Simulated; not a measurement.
# Quadrupolar parameters in Hf3N4 under strain

The cell is an entry of the Crystallography Open Database (COD), relaxed with PBE at fixed cell and then changed (z stretched by 3 %, ions relaxed).

```cif
data_structure
_symmetry_space_group_name_H-M 'P 1'
_symmetry_Int_Tables_number 1
_cell_length_a 5.8618
_cell_length_b 5.8618
_cell_length_c 5.8618
_cell_angle_alpha 110.279
_cell_angle_beta 110.279
_cell_angle_gamma 107.867
_cell_volume 154.96
loop_
_atom_site_label
_atom_site_type_symbol
_atom_site_fract_x
_atom_site_fract_y
_atom_site_fract_z
_atom_site_occupancy
Hf1 Hf 0.25000 0.63055 0.38055 1
Hf2 Hf 0.36945 0.25000 0.61945 1
Hf3 Hf 0.75000 0.86945 0.11945 1
Hf4 Hf 0.13055 0.75000 0.88055 1
Hf5 Hf 0.62500 0.37500 0.25000 1
Hf6 Hf 0.87500 0.12500 0.75000 1
N7 N 0.12821 0.12941 0.12998 1
N8 N 0.87059 0.50057 0.99880 1
N9 N 0.49943 0.99823 0.37002 1
N10 N 0.00177 0.87179 0.50120 1
N11 N 0.37179 0.50177 0.00120 1
N12 N 0.62941 0.62821 0.62998 1
N13 N 0.00057 0.37059 0.49880 1
N14 N 0.49823 0.99943 0.87002 1
```

Sites (sets of like atoms) are named by element and the number of their first atom in this list.

The numbers come from a DFT calculation (PBE, plane waves and PAW, scalar-relativistic, 420 eV cutoff, Γ-centred 6×6×6 k-points, Fermi–Dirac smearing 0.02 eV).

C_Q = eQV_zz/h, which is 24.18 MHz for Q = 1 b and V_zz = 10²¹ V/m²; η = (V_xx − V_yy)/V_zz.

Hf-179: I = 9/2, Q = 3793 mb; N-14: I = 1, Q = 20.44 mb. Nuclear quadrupole moments: year-2017 set (Pyykkö).

Problem. Which values are expected at the nuclei?

Solution. 

```csv
site,atoms (order as listed),first shell,V_zz (10²¹ V/m²),η,C_Q (MHz)
Hf1,"1, 2, 3, 4",8 N at 2.21–2.51 Å,27.5,0.41,2518
Hf5,"5, 6",8 N at 2.19–2.52 Å,36.8,0.00,3372
N,"7, 8, 9, 10, 11, 12, …",6 Hf at 2.19–2.52 Å,1.12,0.41,0.552
```

An axis of threefold or higher order runs through Hf5, so V_zz lies along it and η is zero.

Without spin–orbit coupling the gradients at and beside Hf can be off by some per cent, at some sites by more.

The run behind this (14 atoms in its input) took 99 s on 4 threads of Arm Neoverse V1, with a peak memory of 1.1 GiB. Command: `dft run input.yaml --threads 4 --pin off --max-ram 8192MiB --backend cpu --events-out ev --progress --plain --runs-dir out`. The host was shared with other jobs. The program was a development build.
